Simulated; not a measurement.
This run works on a generated trial structure, not on a known crystal.

Input and command of a plane-wave DFT calculation:

```yaml
crystal:
  lattice:
    - [3.5132807663, 2.0107943723, 5.7900782766]
    - [-3.6310730348, 2.0551963517, 5.8468758461]
    - [-0.0204428921, -4.166328326, 5.8541801328]
  atoms:
    - { symbol: Mg, position: [0.4883425361, 0.503162038, 0.4878042185] }
    - { symbol: Mg, position: [0.0053196915, 0.002184029, 0.9677782228] }
    - { symbol: Ni, position: [0.8151793768, 0.8331177476, 0.8770606875] }
    - { symbol: Ni, position: [0.154439036, 0.1611586849, 0.1521004351] }
    - { symbol: Ni, position: [0.6518402324, 0.6635707136, 0.6539991521] }
    - { symbol: Ni, position: [0.364238017, 0.3448865373, 0.351916826] }
    - { symbol: Te, position: [0.9433627032, 0.2537975239, 0.5420436281] }
    - { symbol: Te, position: [0.5429344309, 0.9603640443, 0.2442180553] }
    - { symbol: Te, position: [0.2300390236, 0.5433605021, 0.9669344138] }
    - { symbol: Te, position: [0.4771123428, 0.0313587931, 0.7560220783] }
    - { symbol: Te, position: [0.0872891416, 0.7349839393, 0.4409797147] }
    - { symbol: Te, position: [0.7399034681, 0.4680554471, 0.0591425678] }
basis:
  ecutwfc: 420
kpoints:
  mp_grid: { grid: [6, 6, 6] }
hamiltonian:
  xc: pbe
scf:
  occupations: { method: gaussian, width: 0.2 }
  lower_state_search: "off"
output:
  forces: true
  stress: true
  eigenvalues: true
relax:
  adjacent_minimum: "off"
  f_tol: 0.025
  max_steps: 60
  cell: { stress_tol: 0.25 }
```

```bash
dft run input.yaml --threads 4 --pin off --max-ram 8192MiB --backend cpu --events-out ev --progress --plain --runs-dir out
```

Processor: Intel(R) Xeon(R) CPU @ 2.60GHz (Ice Lake), 4 threads, on a host shared with other jobs.

Task: How long does it run, and how much memory does it take?

Result: About 6.3 min, peak memory 2.5 GiB. It solves 113 bands at 112 k points (after reduction by symmetry) with about 4979 plane waves (on the last cell), in 38 SCF iterations over 5 ionic steps.
